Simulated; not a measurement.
Computed with an electronic-structure code, DFT PBE, scalar-relativistic, plane waves, PAW. All cells share a 420 eV cutoff and Γ-centred k meshes spaced at most about 0.3 Å⁻¹ (about 0.25 or finer for metals, 2π included). No spin polarisation in the final relaxations.

Temperature and zero-point effects are left out. All come from trial cells, and lower structures may exist.

Question: Which of these relaxed structures of BeCd4Te is the lowest in energy?
A.

```
CELL_PARAMETERS angstrom
4.76829 0.00000 0.00000
-2.38414 4.12946 0.00000
0.00000 0.00000 7.33946
ATOMIC_POSITIONS crystal
Be 0.00000 0.00000 0.50000
Cd 0.33333 0.66667 0.70577
Cd 0.33333 0.66667 0.29423
Cd 0.66667 0.33333 0.70577
Cd 0.66667 0.33333 0.29423
Te 0.00000 0.00000 0.00000
```

B.

```
CELL_PARAMETERS angstrom
6.08243 0.00000 0.00000
-3.04121 5.26753 0.00000
0.00000 0.00000 4.41370
ATOMIC_POSITIONS crystal
Be 0.33333 0.66667 0.00000
Cd 0.66667 0.33333 0.00000
Cd 0.01653 0.50826 0.50000
Cd 0.49174 0.50826 0.50000
Cd 0.49174 0.98347 0.50000
Te 0.00000 0.00000 0.00000
```

C.

```
CELL_PARAMETERS angstrom
0.00000 4.15208 4.15208
4.15208 0.00000 4.15208
4.15208 4.15208 0.00000
ATOMIC_POSITIONS crystal
Be 0.25000 0.25000 0.25000
Cd 0.62428 0.62428 0.12717
Cd 0.62428 0.12717 0.62428
Cd 0.12717 0.62428 0.62428
Cd 0.62428 0.62428 0.62428
Te 0.00000 0.00000 0.00000
```

Answer: B. It has space group P-6m2 (No. 187); the next, A, with space group P6/mmm (No. 191), lies 40 meV/atom higher. The shortest distance is 2.77 Å (Be–Cd) in the lowest and 2.75 Å (Cd–Cd) in the next. Even the lowest lies +0.37 eV/atom against the elements.

Spin–orbit coupling, which can matter for Te, is left out. Cells relaxed within their symmetry can be saddle points. Some candidate types were left out of the draw beforehand, so a known form may be missing.

Cost: 3 of the runs behind this (PBE cell relaxation; inputs of 6 atoms) needed 2.5 to 4.9 min of wall time each, on one thread of Intel Xeon at 2.5 GHz (Skylake/Cascade Lake). Launch command: `dft run input.yaml --threads 1 --pin off --max-ram 2560MiB --backend cpu --events-out ev --progress --plain --runs-dir out`. The hosts were shared with other jobs. The program was a development build.
